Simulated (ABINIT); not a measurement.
# AlCl2 (P4mm) in ABINIT: notebook

The runs below take AlCl2 through single point, with LDA, PBE+D3(BJ).

Program: ABINIT 10.8.3 (patched build). These are calculated values, not measurements. Logs are shortened: lines on timing, memory, paths and dates and some standing lists are left out, and cuts for length are marked. The log counts tension as positive stress, the text compression.

## 1. The undisturbed crystal

Symmetry: P4mm, No. 99, tetragonal system. Conventional cell: a = 4.627 Å, b = 4.627 Å, c = 3.772 Å, α = 90.00°, β = 90.00°, γ = 90.00°. Al (site symmetry 4mm) is surrounded by 4 Cl at 2.39 Å. Around Cl (site symmetry 2mm) lie 2 Al at 2.39 Å.

The cell was built by a generator and needn't be a form met in nature.

## 2. Single point, LDA (cell stretched)

The input, run.abi:

```
pp_dirpath "./"
pseudos "Al.upf, Cl.upf"

acell 4.7467618334 4.7467618334 3.870127107 Angstrom
rprim
     1.0000000000     0.0000000000     0.0000000000
     0.0000000000     1.0000000000     0.0000000000
     0.0000000000     0.0000000000     1.0000000000
ntypat 2
znucl 13 17
natom 3
typat 1 2 2
xcart
     0.0000000000     0.0000000000     2.0164695486
     2.3733809167     0.0000000000     1.4010541657
     0.0000000000     2.3733809167     1.4010541657 Angstrom
chkprim 0
chksymtnons 0
tolsym 1.0e-6

ecut 22.0

kptopt 1
ngkpt 4 4 5
nshiftk 1
shiftk 0.0 0.0 0.0

ixc 7

nband 13
occopt 3
tsmear 0.05 eV

nstep 100
tolvrs 1.0e-10

iomode 3
prtwf 0
prtden 0
prteig 0
prtebands 0
enunit 1
```

Potentials or basis: PseudoDojo NC SR LDA v0.4.1 standard.

On the command line:

```console
$ abinit run.abi > log 2>&1
```

run.abo:

```text
.Version 10.8.3 of ABINIT
 Symmetries : space group P4 m m (# 99); Bravais tP (primitive tetrag.)
================================================================================
 Values of the parameters that define the memory need of the present run
     intxc =       0    ionmov =       0      iscf =       7    lmnmax =       6
     lnmax =       6     mgfft =      40  mpssoang =       3    mqgrid =    3001
     natom =       3  nloc_mem =       1    nspden =       1   nspinor =       1
    nsppol =       1      nsym =       8    n1xccc =    2501    ntypat =       2
    occopt =       3   xclevel =       1
       mpw =        2913          nfft =       51200          nkpt =          18
================================================================================
================================================================================

--------------------------------------------------------------------------------
------------- Echo of variables that govern the present computation ------------
--------------------------------------------------------------------------------
 -outvars: echo values of preprocessed input variables --------
            acell      8.9700798500E+00  8.9700798500E+00  7.3134803047E+00 Bohr
              amu      2.69815390E+01  3.54527000E+01
          chkprim           0
      chksymtnons           0
             ecut      2.20000000E+01 Hartree
           enunit           1
              ixc           7
         kptrlatt        4    0    0      0    4    0      0    0    5
          kptrlen      3.58803194E+01
            natom           3
            nband          13
            ngfft          40      40      32
             nkpt          18
            nstep         100
             nsym           8
           ntypat           2
           occopt           3
           prtden           0
        prtebands           0
           prteig           0
            prtwf           0
          spgroup          99
           tolsym      1.00000000E-06
           tolvrs      1.00000000E-10
           tsmear      1.83746611E-03 Hartree
            typat      1  2  2
           xangst      0.0000000000E+00  0.0000000000E+00  2.0164695486E+00
                       2.3733809167E+00  0.0000000000E+00  1.4010541657E+00
                       0.0000000000E+00  2.3733809167E+00  1.4010541657E+00
            xcart      0.0000000000E+00  0.0000000000E+00  3.8105751881E+00
                       4.4850399250E+00  0.0000000000E+00  2.6476086607E+00
                       0.0000000000E+00  4.4850399250E+00  2.6476086607E+00
             xred      0.0000000000E+00  0.0000000000E+00  5.2103444999E-01
                       5.0000000000E-01  0.0000000000E+00  3.6201761001E-01
                       0.0000000000E+00  5.0000000000E-01  3.6201761001E-01
            znucl       13.00000   17.00000

================================================================================

 chkinp: Checking input parameters for consistency.

================================================================================
== DATASET  1 ==================================================================

--- !DatasetInfo
iteration_state: {dtset: 1, }
dimensions: {natom: 3, nkpt: 18, mband: 13, nsppol: 1, nspinor: 1, nspden: 1, mpw: 2913, }
cutoff_energies: {ecut:  22.0, pawecutdg:  -1.0, }
electrons: {nelect:   1.70000000E+01, charge:   0.00000000E+00, occopt:   3.00000000E+00, tsmear:   1.83746611E-03, }
meta: {optdriver: 0, ionmov: 0, optcell: 0, iscf: 7, paral_kgb: 0, }
...

 Exchange-correlation functional for the present dataset will be:
  LDA: Perdew-Wang 92 LSD fit to Ceperley-Alder data - ixc=7
  J.P.Perdew and Y.Wang, PRB 45, 13244 (1992)

 Real(R)+Recip(G) space primitive vectors, cartesian coordinates (Bohr,Bohr^-1):
 R(1)=  8.9700799  0.0000000  0.0000000  G(1)=  0.1114817  0.0000000  0.0000000
 R(2)=  0.0000000  8.9700799  0.0000000  G(2)=  0.0000000  0.1114817  0.0000000
 R(3)=  0.0000000  0.0000000  7.3134803  G(3)=  0.0000000  0.0000000  0.1367338
 Unit cell volume ucvol=  5.8845968E+02 bohr^3
 Angles (23,13,12)=  9.00000000E+01  9.00000000E+01  9.00000000E+01 degrees

 getcut: wavevector=  0.0000  0.0000  0.0000  ngfft=  40  40  32
         ecut(hartree)=     22.000   => boxcut(ratio)=   2.07228

--- Pseudopotential description ------------------------------------------------
- pspini: atom type   1  psp file is ./Al.upf
12 -1012 2 -1 1854                            pspcod,pspxc,lmax,lloc,mmax
     nproj     2     2     2

- pspini: atom type   2  psp file is ./Cl.upf
12 -1012 2 -1 1016                            pspcod,pspxc,lmax,lloc,mmax
     nproj     2     2     2

   3.11857206E+02                                ecore*ucvol(ha*bohr**3)
--------------------------------------------------------------------------------

================================================================================

--- !BeginCycle
iteration_state: {dtset: 1, }
solver: {iscf: 7, nstep: 100, nline: 4, wfoptalg: 0, }
tolerances: {tolvrs: 1.00E-10, }
...

     iter   Etot(hartree)      deltaE(h)  residm     vres2
 ETOT  1  -35.200371927684    -3.520E+01 2.638E-02 8.830E+01
 ETOT  2  -35.234005426377    -3.363E-02 3.818E-03 7.780E+00
 ETOT  3  -35.236735690976    -2.730E-03 1.408E-03 2.050E+00
 ETOT  4  -35.236990083387    -2.544E-04 2.744E-04 1.033E-01
 ETOT  5  -35.236996848804    -6.765E-06 1.526E-04 5.631E-03
 ETOT  6  -35.236997313264    -4.645E-07 8.237E-05 4.002E-04
 ETOT  7  -35.236997358771    -4.551E-08 7.901E-05 1.571E-05
 ETOT  8  -35.236997360888    -2.117E-09 4.380E-05 4.095E-07
 ETOT  9  -35.236997360931    -4.319E-11 5.570E-05 1.898E-08
 ETOT 10  -35.236997360932    -1.002E-12 2.235E-05 1.370E-09
 ETOT 11  -35.236997360933    -8.313E-13 5.903E-05 3.286E-11

 At SCF step   11       vres2   =  3.29E-11 < tolvrs=  1.00E-10 =>converged.

 Cartesian components of stress tensor (hartree/bohr^3)
  sigma(1 1)=  1.76971451E-04  sigma(3 2)=  0.00000000E+00
  sigma(2 2)=  1.76971451E-04  sigma(3 1)=  0.00000000E+00
  sigma(3 3)=  1.20578257E-04  sigma(2 1)=  0.00000000E+00

--- !ResultsGS
iteration_state: {dtset: 1, }
comment   : Summary of ground state results
lattice_vectors:
- [  8.9700799,   0.0000000,   0.0000000, ]
- [  0.0000000,   8.9700799,   0.0000000, ]
- [  0.0000000,   0.0000000,   7.3134803, ]
lattice_lengths: [   8.97008,    8.97008,    7.31348, ]
lattice_angles: [ 90.000,  90.000,  90.000, ] # degrees, (23, 13, 12)
lattice_volume:   5.8845968E+02
convergence: {deltae: -8.313E-13, res2:  3.286E-11, residm:  5.903E-05, diffor: null, }
etotal    :  -3.52369974E+01
entropy   :   0.00000000E+00
fermie    :   4.69660879E-02
cartesian_stress_tensor: # hartree/bohr^3
- [  1.76971451E-04,   0.00000000E+00,   0.00000000E+00, ]
- [  0.00000000E+00,   1.76971451E-04,   0.00000000E+00, ]
- [  0.00000000E+00,   0.00000000E+00,   1.20578257E-04, ]
pressure_GPa:  -4.6536E+00
xred      :
- [  0.0000E+00,   0.0000E+00,   5.2103E-01, Al]
- [  5.0000E-01,   0.0000E+00,   3.6202E-01, Cl]
- [  0.0000E+00,   5.0000E-01,   3.6202E-01, Cl]
cartesian_forces: # hartree/bohr
- [ -0.00000000E+00,  -0.00000000E+00,  -1.00552582E-02, ]
- [ -0.00000000E+00,  -0.00000000E+00,   5.02762909E-03, ]
- [ -0.00000000E+00,  -0.00000000E+00,   5.02762909E-03, ]
force_length_stats: {min:   5.02762909E-03, max:   1.00552582E-02, mean:   6.70350545E-03, }
...

 Integrated electronic density in atomic spheres:
 ------------------------------------------------
 Atom  Sphere_radius  Integrated_density
    1        2.00000          0.75593467
    2        2.00000          5.00216353
    3        2.00000          5.00216353
================================================================================

 ----iterations are completed or convergence reached----

 Mean square residual over all n,k,spin=   39.641E-08; max=  59.034E-06
 reduced coordinates (array xred) for    3 atoms
       0.000000000000      0.000000000000      0.521034449993
       0.500000000000      0.000000000000      0.362017610007
       0.000000000000      0.500000000000      0.362017610007
 rms dE/dt=  3.0022E-02; max dE/dt=  7.3539E-02; dE/dt below (all hartree)
    1       0.000000000000      0.000000000000      0.073539120101
    2       0.000000000000      0.000000000000     -0.036769278806
    3       0.000000000000      0.000000000000     -0.036769278806

 cartesian coordinates (angstrom) at end:
    1      0.00000000000000     0.00000000000000     2.01646954860000
    2      2.37338091670000     0.00000000000000     1.40105416570000
    3      0.00000000000000     2.37338091670000     1.40105416570000

 cartesian forces (hartree/bohr) at end:
    1     -0.00000000000000    -0.00000000000000    -0.01005525817268
    2     -0.00000000000000    -0.00000000000000     0.00502762908634
    3     -0.00000000000000    -0.00000000000000     0.00502762908634
 frms,max,avg= 4.1050420E-03 1.0055258E-02   0.000E+00  0.000E+00 -2.564E-08 h/b

 cartesian forces (eV/Angstrom) at end:
    1     -0.00000000000000    -0.00000000000000    -0.51706216459798
    2     -0.00000000000000    -0.00000000000000     0.25853108229899
    3     -0.00000000000000    -0.00000000000000     0.25853108229899
 frms,max,avg= 2.1108974E-01 5.1706216E-01   0.000E+00  0.000E+00 -1.318E-06 e/A
 length scales=  8.970079850038  8.970079850038  7.313480304682 bohr
              =  4.746761833400  4.746761833400  3.870127107000 angstroms
 Fermi (or HOMO) energy (eV) =   1.27801   Average Vxc (eV)=  -8.04518
 Eigenvalues (   eV  ) for nkpt=  18  k points:
 kpt#   1, nband= 13, wtk=  0.01250, kpt=  0.0000  0.0000  0.0000 (reduced coord)
 -14.69648  -13.70140   -4.42308   -4.42308   -2.38428   -1.22324   -1.22324   -1.19971
  -0.97354    4.25627    7.10643    7.36012    7.95281
 prteigrs : prtvol=0 or 1, do not print more k-points.

--- !EnergyTerms
iteration_state     : {dtset: 1, }
comment             : Components of total free energy in Hartree
kinetic             :  1.18200270178889E+01
hartree             :  7.46888272894796E+00
xc                  : -9.92489898679396E+00
Ewald energy        : -2.39225039880776E+01
psp_core            :  5.29955092268895E-01
local_psp           : -2.61262962490409E+01
non_local_psp       :  4.91840961172530E+00
internal            : -3.52364247730814E+01
'-kT*entropy'       : -5.72587851567498E-04
total_energy        : -3.52369973609330E+01
total_energy_eV     : -9.58847545336960E+02
band_energy         : -3.28490123303588E+00
...

 Cartesian components of stress tensor (hartree/bohr^3)
  sigma(1 1)=  1.76971451E-04  sigma(3 2)=  0.00000000E+00
  sigma(2 2)=  1.76971451E-04  sigma(3 1)=  0.00000000E+00
  sigma(3 3)=  1.20578257E-04  sigma(2 1)=  0.00000000E+00

-Cartesian components of stress tensor (GPa)         [Pressure= -4.6536E+00 GPa]
- sigma(1 1)=  5.20667986E+00  sigma(3 2)=  0.00000000E+00
- sigma(2 2)=  5.20667986E+00  sigma(3 1)=  0.00000000E+00
- sigma(3 3)=  3.54753480E+00  sigma(2 1)=  0.00000000E+00

== END DATASET(S) ==============================================================
================================================================================

 -outvars: echo values of variables after computation  --------
            acell      8.9700798500E+00  8.9700798500E+00  7.3134803047E+00 Bohr
           etotal     -3.5236997361E+01
            fcart     -0.0000000000E+00 -0.0000000000E+00 -1.0055258173E-02
                      -0.0000000000E+00 -0.0000000000E+00  5.0276290863E-03
                      -0.0000000000E+00 -0.0000000000E+00  5.0276290863E-03
           strten      1.7697145147E-04  1.7697145147E-04  1.2057825709E-04
                       0.0000000000E+00  0.0000000000E+00  0.0000000000E+00
           xangst      0.0000000000E+00  0.0000000000E+00  2.0164695486E+00
                       2.3733809167E+00  0.0000000000E+00  1.4010541657E+00
                       0.0000000000E+00  2.3733809167E+00  1.4010541657E+00
             xred      0.0000000000E+00  0.0000000000E+00  5.2103444999E-01
                       5.0000000000E-01  0.0000000000E+00  3.6201761001E-01
                       0.0000000000E+00  5.0000000000E-01  3.6201761001E-01
 Calculation completed.
```

Run time: 9.9 s. Hardware: 1 thread of AMD EPYC 9R45 (Zen 5), shared host; peak memory 0.07 GiB.

Results:

| Property | Result |
| --- | --- |
| Free energy | -958.8475 eV |
| Pressure | -4.7 GPa |
| Largest force | 0.517 eV/Å |
| Band gap on the k mesh | none (metal or under the smearing width) |
| Valence electrons inside the program's atomic spheres | Al 0.76; Cl 5.00 |

Forces on the atoms (eV/Å):
```
Al   0.000  0.000 -0.517
Cl   0.000  0.000  0.259
Cl   0.000  0.000  0.259
```

Levels at points of the mesh, in eV from the Fermi level:
| k point | band 4 | band 5 | band 6 | band 7 | band 8 | band 9 | band 10 | band 11 | band 12 | band 13 |
| --- | --- | --- | --- | --- | --- | --- | --- | --- | --- | --- |
| (0.00, 0.00, 0.00) | -5.70 | -3.66 | -2.50 | -2.50 | -2.48 | -2.25 | 2.98 | 5.83 | 6.08 | 6.67 |
| (0.50, 0.00, 0.00) | -5.39 | -3.35 | -3.18 | -2.97 | -2.89 | 0.25 | 4.11 | 4.31 | 5.85 | 6.44 |
| (0.50, 0.50, 0.00) | -4.56 | -3.41 | -2.89 | -2.89 | -1.70 | 1.28 | 3.40 | 3.40 | 4.86 | 6.74 |

Caveat: an odd number of electrons without spin polarisation forces a metal; a magnetic or distorted state may lie lower.

## 3. Single point, PBE+D3(BJ) (cell strained at random)

The input, run.abi:

```
# Pseudopotentials
pp_dirpath "./"
pseudos "Al.GGA_PBE-dft.xml, Cl.GGA_PBE-dft.xml"

# Structure
acell 3*1.0 Angstrom
rprim
     4.6652360000    -0.0926870000     0.0442860000
    -0.0926870000     4.6054210000    -0.0173550000
     0.0361070000    -0.0141500000     3.7598650000
ntypat 2
znucl 13 17
natom 3
typat 1 2 2
xred
     0.0000000000     0.0000000000     0.5210344500
     0.5000000000     0.0000000000     0.3620176100
     0.0000000000     0.5000000000     0.3620176100
chkprim 0
chksymtnons 0
tolsym 1.0e-6

# Plane-wave basis
ecut 12.0
pawecutdg 24.0
pawxcdev 0
pawovlp 30

# k points
kptopt 1
ngkpt 4 4 5
nshiftk 1
shiftk 0.0 0.0 0.0

# Exchange and correlation
ixc 11
vdw_xc 7

# Bands and occupations
nband 13
occopt 3
tsmear 0.05 eV

# SCF cycle
nstep 100
tolvrs 1.0e-9

# Output
iomode 3
prtwf 0
prtden 0
prteig 0
prtebands 0
enunit 1
```

Potentials or basis: unnamed-code PAW PBE default generated set, frozen core.

On the command line:

```console
$ abinit run.abi > log 2>&1
```

run.abo:

```text
[... set-up lines left out ...]
 ETOT  1  -32.423596009041    -3.242E+01 1.231E-01 7.282E-01
 ETOT  2  -32.451496335013    -2.790E-02 1.531E-02 1.033E-01
 ETOT  3  -32.450025652162     1.471E-03 6.836E-03 1.367E-02
 ETOT  4  -32.450007235412     1.842E-05 3.140E-03 1.091E-03
 ETOT  5  -32.449989280690     1.795E-05 1.261E-03 1.715E-04
 ETOT  6  -32.449991384655    -2.104E-06 1.572E-03 2.014E-05
 ETOT  7  -32.449991544267    -1.596E-07 2.590E-04 5.116E-06
 ETOT  8  -32.449991695648    -1.514E-07 2.440E-04 4.329E-07
 ETOT  9  -32.449991709566    -1.392E-08 7.640E-05 9.037E-08
 ETOT 10  -32.449991714288    -4.722E-09 1.535E-04 2.286E-08
 ETOT 11  -32.449991714525    -2.375E-10 9.771E-05 2.235E-09
 ETOT 12  -32.449991714642    -1.168E-10 2.238E-04 7.739E-10

 At SCF step   12       nres2   =  7.74E-10 < tolvrs=  1.00E-09 =>converged.

 Cartesian components of stress tensor (hartree/bohr^3)
  sigma(1 1)=  3.76730416E-05  sigma(3 2)= -6.51776270E-07
[... 122 lines left out ...]
  sigma(2 2)= -4.40871262E-06  sigma(3 1)=  3.68688899E-07
  sigma(3 3)=  1.09813871E-04  sigma(2 1)= -4.65125947E-05

-Cartesian components of stress tensor (GPa)         [Pressure= -1.4032E+00 GPa]
- sigma(1 1)=  1.10837915E+00  sigma(3 2)= -1.91759199E-02
- sigma(2 2)= -1.29708803E-01  sigma(3 1)=  1.08472019E-02
- sigma(3 3)=  3.23083562E+00  sigma(2 1)= -1.36844778E+00

== END DATASET(S) ==============================================================
================================================================================

 -outvars: echo values of variables after computation  --------
            acell      1.8897261259E+00  1.8897261259E+00  1.8897261259E+00 Bohr
           etotal     -3.2449991715E+01
            fcart     -2.2178210002E-04  1.8237572268E-04 -2.7326203366E-03
                       4.1799967331E-04  9.1227546662E-05  1.9906959107E-03
                      -1.9621757329E-04 -2.7360326934E-04  7.4192442594E-04
            rprim      4.6652360000E+00 -9.2687000000E-02  4.4286000000E-02
                      -9.2687000000E-02  4.6054210000E+00 -1.7355000000E-02
                       3.6107000000E-02 -1.4150000000E-02  3.7598650000E+00
           strten      3.7673041596E-05 -4.4087126153E-06  1.0981387084E-04
                      -6.5177627045E-07  3.6868889867E-07 -4.6512594741E-05
           xangst      1.8812990886E-02 -7.3726374675E-03  1.9590191923E+00
                       2.3456893698E+00 -5.1466049182E-02  1.3832803412E+00
                      -3.3272130156E-02  2.2975879508E+00  1.3524598412E+00
             xred      1.1146762410E-19  2.2247613705E-20  5.2103445000E-01
                       5.0000000000E-01  8.9881156566E-20  3.6201761000E-01
                       1.0228224891E-18  5.0000000000E-01  3.6201761000E-01
 Calculation completed.
```

It took 20 s on 1 thread of AMD EPYC 9R45 (Zen 5), shared host; peak memory 0.22 GiB.

What came out:

| Property | Result |
| --- | --- |
| Free energy | -883.0093 eV |
| Largest force | 0.141 eV/Å |
| Band gap on the k mesh | none (metal or under the smearing width) |

Forces in eV/Å, atoms in the order of the input:
```
Al  -0.011  0.009 -0.141
Cl   0.021  0.005  0.102
Cl  -0.010 -0.014  0.038
```

Caveat: the cutoff is too short for stress, so the log's stress isn't used; an odd number of electrons without spin polarisation forces a metal; a magnetic or distorted state may lie lower; pairwise dispersion overbinds metals, which lowers pressure and volume; the atomic spheres overlap.
